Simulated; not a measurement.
The calculation used DFT PBE, scalar-relativistic, plane waves, PAW. All cells share a 420 eV cutoff and Γ-centred k meshes spaced at most about 0.3 Å⁻¹ (about 0.25 or finer for metals, 2π included). No spin polarisation.

All energies are static (0 K, no zero-point motion).

Compare these two cells of Li₃B, each relaxed at this level.

1.

```cif
data_structure
_symmetry_space_group_name_H-M 'P6_3/mmc'
_symmetry_Int_Tables_number 194
_cell_length_a 5.1792
_cell_length_b 5.1792
_cell_length_c 4.0971
_cell_angle_alpha 90.000
_cell_angle_beta 90.000
_cell_angle_gamma 120.000
_cell_volume 95.18
loop_
_atom_site_label
_atom_site_type_symbol
_atom_site_symmetry_multiplicity
_atom_site_Wyckoff_symbol
_atom_site_fract_x
_atom_site_fract_y
_atom_site_fract_z
_atom_site_occupancy
Li1 Li 6 h 0.81945 0.63890 0.25000 1
B1 B 2 c 0.33333 0.66667 0.25000 1
```

2.

```cif
data_structure
_symmetry_space_group_name_H-M 'P6_3/m'
_symmetry_Int_Tables_number 176
_cell_length_a 6.1316
_cell_length_b 6.1316
_cell_length_c 3.4229
_cell_angle_alpha 90.000
_cell_angle_beta 90.000
_cell_angle_gamma 120.000
_cell_volume 111.45
loop_
_atom_site_label
_atom_site_type_symbol
_atom_site_symmetry_multiplicity
_atom_site_Wyckoff_symbol
_atom_site_fract_x
_atom_site_fract_y
_atom_site_fract_z
_atom_site_occupancy
Li1 Li 6 h 0.39141 0.30908 0.25000 1
B1 B 2 c 0.33333 0.66667 0.25000 1
```

Question: Which would you expect to be lower, and how large is the difference?

Answer: Cell 2 is lower, by 15 meV/atom. Cell 1 has the Ni3Sn (D0_19) type, space group P6_3/mmc (No. 194), 11.9 Å³/atom and no gap on its mesh; cell 2 has space group P6_3/m (No. 176), 13.9 Å³/atom and no gap. Counting Li atoms around B (those within 1.25 times the shortest such distance or 1.15 times the sum of covalent radii), cell 1 has B 12 and cell 2 has B 9. The lower one is the more open, so pressure narrows the difference. Even the lower one lies +0.39 eV/atom against the reference forms of the elements (uncorrected), so neither is stable at this level. In cell 1, around Li lie 2 Li at 2.37 Å, 4 B at 2.46–2.59 Å, 4 Li at 2.61 Å and 2 Li at 2.81 Å; B is surrounded by 12 Li at 2.46–2.59 Å. In cell 2, around Li lie 3 B at 2.36–2.39 Å and 8 Li at 2.66–2.80 Å; around B lie 9 Li at 2.36–2.39 Å. Both come from invented guesses. The lowest form computed isn't among them: it has space group P2_1/m (No. 11), 14.3 Å³/atom and lies 0.43 eV/atom below the best shown.

For metals, differences of a few meV/atom aren't resolved. Cells relaxed within their symmetry can be saddle points. Some structure types and database cells were kept out of the candidates from the start, so a known form may be missing.
